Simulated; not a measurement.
Cd2TeSe as one 4-atom ordering (P-4m2) on the zincblende lattice was put through the program (plane waves). The cell was relaxed beforehand with r2SCAN.

Structure:
```xyz
4
Lattice="4.4961 0.0000 0.0000 0.0000 4.4961 0.0000 0.0000 0.0000 6.3229" Properties=species:S:1:pos:R:3 pbc="T T T"
Se    0.0000    0.0000    0.0000
Cd    0.0000    2.2480    4.8549
Te    2.2480    2.2480    3.1614
Cd    2.2480    0.0000    1.4680
```

Main lines of the log:
```
Pseudopotential: Se, paw, valence charge 16, recommended cutoff 500 eV (meta_gga)
Pseudopotential: Cd, paw, valence charge 20, recommended cutoff 500 eV (meta_gga)
Pseudopotential: Te, paw, valence charge 16, recommended cutoff 500 eV (meta_gga)
Functional definition: r2SCAN
Crystal: 4 atoms, lattice volume = 127.815 Å³
Basis set: ecut = 500 eV, 3275 PW (Γ)
Bands: 44, of which v1, the nominal top of the filled ones, is band 36 counted from 1 (35 counted from 0)
Symmetry: 8 space group operations
k-points: 56 of 144 (irreducible under 2 space group operations, time reversal used)
Free energy (F): -29011.913988 eV
Fermi energy:    6.857535 eV
--- Per-component energies (eV) ---
  E_band       = -1779.741202
  E_kinetic    = 1309.265623
  E_local      = -11983.507714
  E_nonlocal   = -836.193171
  E_hartree    = 5850.559493
  E_xc         = -549.692422
  E_vxc        = -708.702969
  E_paw        = -14824.548050
  E_vpaw       = -1308.463295
  E_vtau       = 46.741696
  E_ewald      = -7975.188054
  E_core_change = -2.609456
--- Dielectric response (ions clamped): 3 representative field directions + reference, inside a basis on a mesh of 384 k-points ---
  ε∞ (high-frequency dielectric tensor):
        7.172816     0.000000     0.000000
        0.000000     7.172816     0.000000
        0.000000     0.000000     7.160453
  Born effective charges Z* (e; rows j = field, columns β = displacement):
    site 0:
        -2.53645    0.00000    0.00000
         0.00000   -2.53645    0.00000
         0.00000    0.00000   -2.28220
    site 1:
         2.22749    0.00000    0.00000
         0.00000    2.32171    0.00000
         0.00000    0.00000    2.26006
    site 2:
        -2.01274    0.00000    0.00000
         0.00000   -2.01274    0.00000
         0.00000    0.00000   -2.23793
    site 3:
         2.32171    0.00000    0.00000
         0.00000    2.22749    0.00000
         0.00000    0.00000    2.26006
  ε∞ is read to err by 3.9e-2, Z* by 3.2e-2 e
```

Task: Write the input file that gave this output.

Result:
```yaml
crystal:
  # lattice and atoms as above
kpoints:
  mp_grid: { grid: [6, 6, 4] }
hamiltonian:
  xc: r2scan
scf:
  occupations: { method: fixed }
dielectric: {}
```
The term E_vtau belongs to a meta-GGA, which reads the kinetic-energy density. A response with clamped ions alone is the dielectric block. Keys that aren't typed take their defaults; thresholds and the kind of smearing can't be read off these lines.

Values at 0 K without nuclear motion; spin polarisation is off, and the phase may be a hypothetical one.

Cost: 4 timed runs behind this (inputs of 4 atoms) took 8.5 s to 2.5 min of wall time each, on 2 threads (processor not recorded). Of these: r2SCAN relaxation, 34 s. The program was a development build.
